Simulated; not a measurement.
W started on a Hf site in monoclinic HfO2, 96 atoms, charge +1 (first site at 0.639, 0.521, 0.604 in fractions of the cell)

All numbers come from an electronic-structure code (PAW, plane waves, no spin–orbit coupling) at the single k point (¼, ¼, ¼) without its symmetry partners. The atoms were relaxed with PBEsol in a fixed cell; other functionals are single points on those atoms unless said otherwise. The valence top and gap of the host come from its small cell on a dense mesh, with the band extrema sought between the mesh points, lined up by the mean potential, PBEsol gap 3.97 eV, HSE06 gap 5.67 eV. The charge correction uses an assumed dielectric constant of 18.

Cell: a = 10.192 Å, b = 10.353 Å, c = 10.541 Å, α = 90.00°, β = 99.61°, γ = 90.00°.

Nearest atoms after relaxation, from the placed atom (for vacancies from the middle of the vacant sites): O at 1.92 Å, O at 1.95 Å, O at 2.01 Å, O at 2.06 Å, O at 2.08 Å, O at 2.16 Å, O at 2.20 Å, Hf at 3.30 Å.

Chemical potentials μ are those of reference phases of the elements at zero temperature by the same functional (the usual solids, diamond for C, grey Sn, and the molecules H2, N2, O2, F2, Cl2, Br2 and S8).

```csv
functional,E(defect) − E(host) − Σ nμ + q·E_VBM (eV),monopole (eV),alignment (eV),formation energy at E_F = VBM (eV),moment (μB),"wall time, shared host"
PBEsol,3.45,0.11,-0.09,3.47,1.0,11 s on NVIDIA GB200 (relaxation)
```

Task: Estimate the formation energy and moment that HSE06 gives on these atoms.

Result: 2.74 eV at E_F = VBM (2.72 eV before the monopole term 0.11 eV and the alignment -0.09 eV), moment 1.0 μB.

HSE06 one-electron levels near the gap (the ten most localised at most), from the host's valence top, not corrected for the charge's images:

```tsv
level (eV)	spin	filling	atoms sharing it	element of the atom with most weight
-0.15	up	1.00	21.1	O
-0.15	down	1.00	21.4	O
-0.09	up	1.00	22.3	O
2.33	up	1.00	2.8	W
4.34	up	0.00	3.0	W
4.76	down	0.00	3.0	W
5.19	down	0.00	3.2	W
5.63	up	0.00	4.0	W
5.92	down	0.00	16.1	W
5.97	down	0.00	19.3	W
```

All elements are taken at their own reference at once; growth conditions shift these energies, within the limits that competing phases set.

One k point and a cell of this size can leave errors of several tenths of an eV in such numbers.
